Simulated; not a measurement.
Level of theory: DFT PBE, scalar-relativistic, plane waves, PAW. Cutoff 420 eV, Γ-centred meshes of about 0.25 Å⁻¹ or finer for metals and 0.3 Å⁻¹ for insulators (2π included), Gaussian smearing. Collinear spin where magnetic atoms keep a moment.

All energies are static (0 K, no zero-point motion).

Two relaxed structures of MnSiO:

A. (ferromagnetic moments up to 2.7 μB)

```
Mn Si O
1.0
     2.75514    0.00000    0.00000
     0.00000    2.75514    0.00000
     0.00000    0.00000    4.43504
Mn Si O
1 1 1
Direct
  0.50000 0.50000 0.04109
  0.00000 0.00000 0.70743
  0.00000 0.00000 0.33397
```

B. (ferromagnetic moments up to 2.8 μB)

```
Mn Si O
1.0
     3.00476    0.00000    0.00000
    -1.50238    2.60220    0.00000
     0.00000    0.00000    9.08642
Mn Si O
2 2 2
Cartesian
  0.0000 0.0000 8.9617
  0.0000 0.0000 4.4185
  0.0000 1.7348 1.4753
  1.5024 0.8674 6.0186
  0.0000 1.7348 3.1384
  1.5024 0.8674 7.6816
```

Problem. Which would you expect to be lower, and how large is the difference?

Solution. B is lower, by 79 meV/atom. A has space group P4mm (No. 99), 11.2 Å³/atom and no gap on its mesh; B has space group P6_3mc (No. 186), 11.8 Å³/atom and no gap. Counting O atoms around Mn and Si (those within 1.25 times the shortest such distance or 1.15 times the sum of covalent radii), A has Mn 4, Si 1 and B has Mn 3, Si 1. The lower one is the more open, so pressure narrows the difference. In A, around Mn lie 4 O at 2.34 Å, 4 Si at 2.45 Å and 4 Mn at 2.76 Å; Si is surrounded by 1 O at 1.66 Å and 4 Mn at 2.45 Å; around O lie 1 Si at 1.66 Å and 4 Mn at 2.34 Å. In B, Mn has 3 O at 2.16 Å and 3 Si at 2.36 Å; Si is surrounded by 1 O at 1.66 Å and 3 Mn at 2.36 Å; O is surrounded by 1 Si at 1.66 Å and 3 Mn at 2.16 Å. Both come from trial cells of a structure search.

No Hubbard U is applied to the 3d shell of Mn. Another magnetic order may lie lower. Cells relaxed within their symmetry can be saddle points.

Wall time of the runs, where recorded: PBE cell relaxation (2 runs, 3 to 6 atoms), 1.9 to 3.8 min each on one thread; PBE phonon run, 19 min on 3 threads. They ran on Intel Xeon at 2.7 GHz. Launch command of the longest: `dft run input.yaml --threads 3 --pin off --max-ram 7680MiB --backend cpu --events-out ev --progress --plain --runs-dir out`. The times give a sense of scale, and aren't a controlled comparison. The hosts were shared with other jobs. The program was a development build.
